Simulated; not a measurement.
# CSi: a single-point run

The task is a single-point run on CSi. The structure is shown as the input types it. The cell is built on a prototype (ordering on diamond) and needn't be the phase found in nature.

Computed with an electronic-structure code (density functional or hybrid calculation with the settings of its input, plane waves (as first typed), unless a step's input says otherwise).

5 further runs of the same task are left out: 3 for a known fault of the program, 2 that didn't finish.

## 1. The structure to begin with

It takes space group Pmma (No. 51, orthorhombic). Conventional cell: a = 2.577 Å, b = 3.357 Å, c = 4.941 Å, α = 90.00°, β = 90.00°, γ = 90.00°. Around C (site symmetry mm2) lie 2 C at 1.55 Å. Si (site symmetry mm2) has 2 C at 1.96 Å as nearest neighbours.

Structure file:

```cif
data_structure
_symmetry_space_group_name_H-M 'Pmma'
_symmetry_Int_Tables_number 51
_cell_length_a 2.5765
_cell_length_b 3.3575
_cell_length_c 4.9412
_cell_angle_alpha 90.000
_cell_angle_beta 90.000
_cell_angle_gamma 90.000
_cell_volume 42.74
loop_
_atom_site_label
_atom_site_type_symbol
_atom_site_symmetry_multiplicity
_atom_site_Wyckoff_symbol
_atom_site_fract_x
_atom_site_fract_y
_atom_site_fract_z
_atom_site_occupancy
C1 C 2 e 0.75000 0.00000 0.91255 1
Si1 Si 2 f 0.25000 0.50000 0.29243 1
```

## 2. The run

File input.yaml:

```yaml
crystal:
  lattice:
    - [2.5765145466, 0.0, 0.0]
    - [0.0, 3.3574656253, 0.0]
    - [0.0, 0.0, 4.9411647832]
  atoms:
    - { symbol: C, position: [0.75, 0.0, 0.9125510269] }
    - { symbol: C, position: [0.25, 0.0, 0.0874489731] }
    - { symbol: Si, position: [0.25, 0.5, 0.2924326166] }
    - { symbol: Si, position: [0.75, 0.5, 0.7075673834] }
kpoints:
  mp_grid: { grid: [6, 6, 4] }
hamiltonian:
  xc: pbe
scf:
  occupations: { method: methfessel_paxton, width: 1.5 }
  n_extra_bands: 5
output:
  forces: true
  stress: true
  eigenvalues: true
```

On the command line:

```
$ dft run input.yaml --threads 4 --pin off --max-ram 3686MiB --backend cpu --events-out ev --progress --plain --runs-dir out
```

What happens when this is run?

The run converged and reported no error. That alone doesn't make the input a sound one.

The suspect setting: scf.occupations.method is methfessel_paxton; scf.occupations.width is 1.5. The width is far wider than usual, so occupations near the Fermi level are blurred and the entropy term grows.

The test: set scf.occupations.method to fermi_dirac and scf.occupations.width to 0.02.

Timing: of two timed runs behind this (inputs of 4 atoms), the shorter needed 0.34 s of wall time and the longer 0.41 s, on 4 threads (processor not recorded). Among them: PBE single point, 0.41 s. The program was a development build.
